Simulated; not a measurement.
⁸⁵Rb nuclear quadrupole resonance in Rb₃HSe₂O₈

Cell: an entry of the Crystallography Open Database (COD) whose atoms were relaxed with PBE, the cell held.

```
Rb H Se O
1.0
     7.66030   -3.02450    0.00000
     7.66030    3.02450    0.00000
    -2.30931    0.00000   10.14232
Rb H Se O
6 2 4 16
Direct
  0.75694 0.24306 0.25000
  0.24306 0.75694 0.75000
  0.92716 0.45829 0.65134
  0.54171 0.07284 0.84866
  0.07284 0.54171 0.34866
  0.45829 0.92716 0.15134
  0.00000 0.00000 0.00000
  0.00000 0.00000 0.50000
  0.34407 0.89022 0.46278
  0.10978 0.65593 0.03722
  0.65593 0.10978 0.53722
  0.89022 0.34407 0.96278
  0.16982 0.14725 0.39888
  0.85275 0.83018 0.10112
  0.83018 0.85275 0.60112
  0.14725 0.16982 0.89888
  0.17751 0.83025 0.44127
  0.16975 0.82249 0.05873
  0.82249 0.16975 0.55873
  0.83025 0.17751 0.94127
  0.39958 0.91189 0.62415
  0.08811 0.60042 0.87585
  0.60042 0.08811 0.37585
  0.91189 0.39958 0.12415
  0.58834 0.66949 0.38603
  0.33051 0.41166 0.11397
  0.41166 0.33051 0.61397
  0.66949 0.58834 0.88603
```

Atoms are numbered from 1 in the order listed; like atoms form one site, named after its first atom.

Computed with an electronic-structure code: DFT, r2SCAN, plane waves and PAW, scalar-relativistic, 500 eV cutoff, Γ-centred 4×4×2 k-points, Fermi–Dirac smearing 0.02 eV.

⁸⁵Rb: I = 5/2, Q = 276.0 mb (year-2017 value). Static lattice, zero field.

Task: Predict the zero-field ⁸⁵Rb lines of each site.

Result: For I = 5/2 and η = 0 the lines are 3|C_Q|/20 and twice that; η pulls their ratio below 2.

```csv
site,atoms,V_zz (10²¹ V/m²),C_Q (MHz),η,line frequencies (MHz)
Rb1,"1, 2",-4.55,-30.4,0.15,"4.67, 9.06"
Rb3,"3, 4, 5, 6",1.69,11.3,0.18,"1.75, 3.36"
```

Task: And for ⁸⁷Rb (I = 3/2, Q = 133.5 mb) on Rb1?

Result: C_Q scales with Q to -14.7 MHz, with lines at 7.37 MHz.

The largest force is 0.8 eV/Å, so the atoms aren't at the calculated equilibrium and relaxing them would move these values. Without spin–orbit coupling (the program notes it for Rb) the gradients can shift by some per cent, and by up to a factor of two, as the program warns.

Cost: the run behind this (28 atoms in its input) took 3.3 min of wall time on one thread of Arm Neoverse V2, with a peak memory of 2.6 GiB. The command was `dft run input.yaml --threads 1 --pin off --max-ram 3072MiB --backend cpu --events-out ev --progress --plain --runs-dir out`. The host was shared with other jobs. The program was a development build.
